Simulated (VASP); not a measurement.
Crystal: Ti2Sn.

```
CELL_PARAMETERS angstrom
2.97728 0.00000 0.00000
-1.48864 2.57840 0.00000
0.00000 0.00000 16.44415
ATOMIC_POSITIONS crystal
Ti 0.33333 0.66667 0.42256
Ti 0.33333 0.66667 0.07744
Ti 0.66667 0.33333 0.92256
Ti 0.66667 0.33333 0.57744
Sn 0.66667 0.33333 0.25000
Sn 0.33333 0.66667 0.75000
```

The cell was built by a generator and needn't be a form met in nature.

```yaml
Program: VASP 6.6.1
Task: relaxation of cell and atoms
Functional: PBE
Potentials_or_basis: VASP PAW PBE potentials, release 64 (Ti_sv, Sn_d)
Cutoff: 520 eV
k_mesh: 7 × 7 × 1
Occupations: gaussian, width 0.15 eV
Spin: no spin polarisation
```

At the start: pressure -3.8 GPa; volume 21.04 Å³/atom.

Q: How do energy, volume and symmetry change on relaxing?

A: Over 6 steps the energy falls by 272.2 meV/atom and the volume is 19.42 Å³/atom (-7.7 %); space group P6_3/mmc (No. 194, to 0.05 Å).

The path:
```csv
step,energy change (eV),largest force (eV/Å),pressure (GPa),volume (Å³)
1,0.0000,0.0587,-3.84,126.24
2,-1.5524,0.0211,0.49,116.30
3,-1.6083,0.0895,1.62,114.72
4,-1.6126,0.1028,2.14,114.10
5,-1.6236,0.0108,-1.42,118.21
6,-1.6329,0.0661,-0.15,116.54
```

Final structure:
```yaml
crystal:
  lattice:
    - [3.09830, 0.00000, 0.00000]
    - [-1.54915, 2.68320, 0.00000]
    - [0.00000, 0.00000, 14.01881]
  atoms:
    - { symbol: Ti, position: [0.33333, 0.66667, 0.42256] }
    - { symbol: Ti, position: [0.33333, 0.66667, 0.07744] }
    - { symbol: Ti, position: [0.66667, 0.33333, 0.92256] }
    - { symbol: Ti, position: [0.66667, 0.33333, 0.57744] }
    - { symbol: Sn, position: [0.66667, 0.33333, 0.25000] }
    - { symbol: Sn, position: [0.33333, 0.66667, 0.75000] }
```

Caveat: the k mesh is coarse (spacing up to 0.38 Å⁻¹), so the values aren't converged.

The PBE cell relaxation behind this (6 atoms in its input) took 3.5 min of wall time on one MPI rank of Intel Xeon 6975P-C (Granite Rapids). The command was `mpirun -np 1 vasp_std > vasp.out`. The host was shared with other jobs.
